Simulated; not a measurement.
Theory: DFT PBE, scalar-relativistic, plane waves, PAW. Settings: cutoff 420 eV, Γ-centred meshes spaced at most about 0.3 Å⁻¹ (2π included), Gaussian smearing. No spin polarisation.

These are static total energies at zero pressure.

Two relaxed structures of Al₂BP₃:

1. Space group P6_3mc (No. 186), hexagonal, a = 3.652 Å, c = 18.495 Å. Around Al on its first site lie 4 P at 2.31–2.36 Å; Al on its second site is surrounded by 4 P at 2.31–2.40 Å; B has 1 P at 1.99 Å and 3 P at 2.20 Å; around P on its first site lie 4 Al at 2.31–2.36 Å; P on its second site is surrounded by 1 B at 1.99 Å and 3 Al at 2.31 Å; 1 more site not described.

2. Space group P3m1 (No. 156), trigonal, a = 3.669 Å, c = 9.180 Å. Al on its first site has 4 P at 2.31–2.38 Å; Al on its second site has 4 P at 2.31–2.36 Å; B has 1 P at 1.98 Å and 3 P at 2.21 Å; P on its first site is surrounded by 3 B at 2.21 Å and 1 Al at 2.38 Å; P on its second site has 1 B at 1.98 Å and 3 Al at 2.31 Å; 1 more site not described.

Question: Which would you expect to be lower, and how large is the difference?

Answer: Cell 2 is lower, by 11 meV/atom. Cell 1 has Al and B ordered on wurtzite sites, space group P6_3mc (No. 186), 17.8 Å³/atom and a gap of 0.92 eV on its mesh; cell 2 has Al and B ordered on zinc blende sites, space group P3m1 (No. 156), 17.8 Å³/atom and a gap of 1.07 eV. Both come from invented guesses. The lowest form computed isn't among them: it has Al and B ordered on zinc blende sites, space group I-4m2 (No. 119), 17.6 Å³/atom and lies 27 meV/atom below the best shown.

Kohn–Sham gaps at this level usually fall short of measured ones. Cells relaxed within their symmetry can be saddle points. Some structure types and database cells were kept out of the candidates from the start, so a known form may be missing.
